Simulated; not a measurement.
BeSe, NiAs type, relaxed with r2SCAN. The symmetry is P6_3/mmc (No. 194, hexagonal); a = 3.515 Å, c = 5.550 Å in the conventional setting, 14.84 Å³ an atom. Around Be lie 6 Se at 2.46 Å; around Se lie 6 Be at 2.46 Å.

The axes x, y and z are those of this cell:
```
CELL_PARAMETERS angstrom
3.51451 0.00000 0.00000
-1.75726 3.04366 0.00000
0.00000 0.00000 5.54955
ATOMIC_POSITIONS crystal
Be 0.00000 0.00000 0.00000
Be 0.00000 0.00000 0.50000
Se 0.33333 0.66667 0.25000
Se 0.66667 0.33333 0.75000
```

Unstrained: With PBE the valence top lies at Γ and the conduction bottom at K, 0.457 eV higher; the smallest vertical gap, at Γ, is 2.429 eV. r2SCAN gives an indirect gap of 0.758 eV, from Γ to K; the least direct gap is 2.998 eV at Γ. The HSE06 gap is indirect, 1.066 eV (Γ to K), below the direct gap of 3.272 eV at Γ. Meshes: PBE 12×12×6, r2SCAN 12×12×6, HSE06 6×6×4. Strains are changes of length per length. After each strain the atoms were relaxed again with r2SCAN in this cell and within any symmetry left, so distortions that break it or need a larger cell weren't tested; points keep the names that they have in the unstrained zone. No spin polarisation. The prototype was imposed, so other structures may be more stable.

Q: Apply isotropic +0.91 % on every length. How far does the gap move, against the unstrained cell?

A: PBE: the gap goes from 0.457 to 0.475 eV (+0.018 eV). r2SCAN: the gap goes from 0.758 to 0.781 eV (+0.023 eV). HSE06: the gap goes from 1.066 to 1.085 eV (+0.019 eV). The r2SCAN energy rises by 3.2 meV an atom.

Q: Estimate what uniaxial -2.43 % along z, other directions held does to the gap.

A: PBE: the gap goes from 0.457 to 0.262 eV (-0.195 eV). r2SCAN: the gap goes from 0.758 to 0.556 eV (-0.202 eV). HSE06: the gap goes from 1.066 to 0.860 eV (-0.206 eV). The r2SCAN energy rises by 5.5 meV an atom.

The runs are scalar-relativistic, without spin-orbit coupling.

The meshes of the hybrids are coarse, so their gaps aren't converged to the digits shown.

Timing: 12 timed runs behind this (inputs of 4 atoms) needed 1.8 to 84 s of wall time each (median 13 s), on 2 to 4 threads of Arm Neoverse V1 (where recorded). For example: PBE single point (2 runs), 1.8 to 2 s each on 4 threads; PBE band structure, 4.5 s on 2 threads; r2SCAN single point (3 runs), 4.2 to 9.3 s each on 2 to 4 threads; PBE relaxation, 16 s on 2 threads; r2SCAN relaxation, 19 s on 2 threads; HSE06 single point (3 runs), 40 to 74 s each on 2 to 4 threads. The times give a sense of scale, and aren't a controlled comparison. Some hosts were shared, so the times are rough. The program was a development build.
